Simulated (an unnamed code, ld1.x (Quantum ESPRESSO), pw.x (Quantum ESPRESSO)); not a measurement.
**Equation-of-state test of one TM potential (rubidium (Rb))**

Rb (Z = 37), norm-conserving Troullier–Martins (Kleinman–Bylander form), made with ld1.x (Quantum ESPRESSO) 7.5 (PBEsol, scalar-relativistic). Core [Kr], reference 4d1 5s0 5p0. Waves: 5s (bound, empty): rc 3.90 bohr; 5p (bound, empty): rc 4.20 bohr; 4d (bound): rc 4.20 bohr. Local part: all-electron potential smoothed inside 3.60 bohr (lloc = -1). Core correction: none.

Atomic tests: cutoffs needed: 6 Ry and 8 Ry (the cutoffs (Ry, on a coarse ladder) from which the occupation-weighted sum of valence levels, in a spherical-Bessel basis at the reference potential, stays within 10 and 1 mRy of its value at 400 Ry); ghost test: no extra level below or beside the all-electron valence levels (s, p, d, f tested) (spherical-Bessel basis up to 400 Ry, 20 bohr box); largest excitation error: +53 meV (all-electron minus pseudo) for 4d0 5s1 5p0, out of 4 test configurations.

Crystal test: bcc Rb in pw.x 7.5, no spin, 8³ k-points, Fermi–Dirac smearing 0.01 Ry, cutoffs 35/140 Ry. The reference is all-electron LAPW (unnamed code) with the same functional, mesh and smearing; V0 and B0 come from Birch–Murnaghan fits to the pressures at five volumes. Errors are pseudo minus all-electron; Δ is the rms difference of the E(V) curves that follow from these fits, minima aligned, over ±6 % about the mean V0. Mesh and smearing are coarse, so the numbers serve the comparison and aren't converged zero-temperature values; the lattice is a test structure that the element need not adopt.

All-electron: a0 = 5.579 Å (V0 = 86.80 Å³/atom), B0 = 2.9 GPa.

Question: How far does the potential miss the all-electron equation of state?

Answer: mean pressure error (GPa): -0.03; a0 (Å): 5.556; a0 error (%): -0.40; B0 error (%): -11.7; Δ (meV/atom): 0.7. This is a poor potential for the solid. The logarithmic derivative shows an extra or strongly shifted pseudo pole above the reference energy (s near 0.70 Ry, p near 1.71 Ry).

```tsv
V (Å³/atom)	P all-electron (GPa)	P pseudo (GPa)
82.546	0.16	0.10
84.719	0.07	0.03
86.891	-0.00	-0.03
89.063	-0.07	-0.09
91.236	-0.13	-0.14
```

Question: At the middle volume, how do free energy and pressure move when the wave cutoff is lowered (ecutrho kept at four times it)?

Answer:

```csv
cutoff (Ry),shift of F (meV/atom),shift of P (GPa)
16,+0.1,-0.00
21,+0.0,+0.00
28,+0.0,+0.00
```

The run at the middle volume (29 k-points, 9 iterations) took about 7.1 s on one core of a shared host (Neoverse-V1, 64 threads, 495 GiB, load 47).
